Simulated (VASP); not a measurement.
Set up this calculation in VASP 6.6.1, as the native input.

* Task: single point
* Functional: PBE
* Potentials or basis: VASP PAW PBE potentials, release 64 (Cd, Te)
* Cutoff: 520 eV
* k mesh: 3 × 3 × 3
* Occupations: fermi-dirac, width 0.1 eV
* Spin: no spin polarisation
* Dipole correction: no
* Further INCAR settings: ALGO = Normal; EDIFF = 1e-07; NBANDS = 23

The structure of CdTe3 lies in POSCAR:

```
CdTe3
1.0
    6.1936972300     -0.0429572000     -0.0123276500
   -0.0429572000      6.0873698800     -0.0781222900
   -0.0123276500     -0.0781222900      6.1295253200
Cd Te
1 3
Direct
    0.9403000000      0.0057360000      0.9682970000
    0.4635290000      0.9906900000      0.5147890000
    0.0070290000      0.5278210000      0.5335050000
    0.5216330000      0.5091430000      0.9694100000
```

The cell was built by a generator and needn't be a form met in nature.

These files were run (other wordings do the same):

INCAR

```
PREC = Accurate
ENCUT = 520
EDIFF = 1E-7
ISMEAR = -1
SIGMA = 0.1
LREAL = False
LASPH = True
NELM = 100
ALGO = Normal
ISIF = 2
LWAVE = False
LCHARG = True
GGA = PE
LELF = True
LVHAR = True
NBANDS = 23
```

KPOINTS

```
Automatic mesh
0
Gamma
  3 3 3
```

Potentials or basis: VASP PAW PBE potentials, release 64 (Cd, Te).

Launch:

```bash
$ cat potpaw_PBE.64/Cd/POTCAR potpaw_PBE.64/Te/POTCAR > POTCAR
$ mpirun -np 1 vasp_std > vasp.out
```

It gave:

```yaml
Pressure: -4.9 GPa
Largest_force: 0.617 eV/Å
Band_gap_on_the_k_mesh: none (metal or under the smearing width)
```

Wall time 67 s on 1 thread of AMD EPYC 7R43 64-Core Processor (Zen 3), on a shared host, peak memory 0.31 GiB.
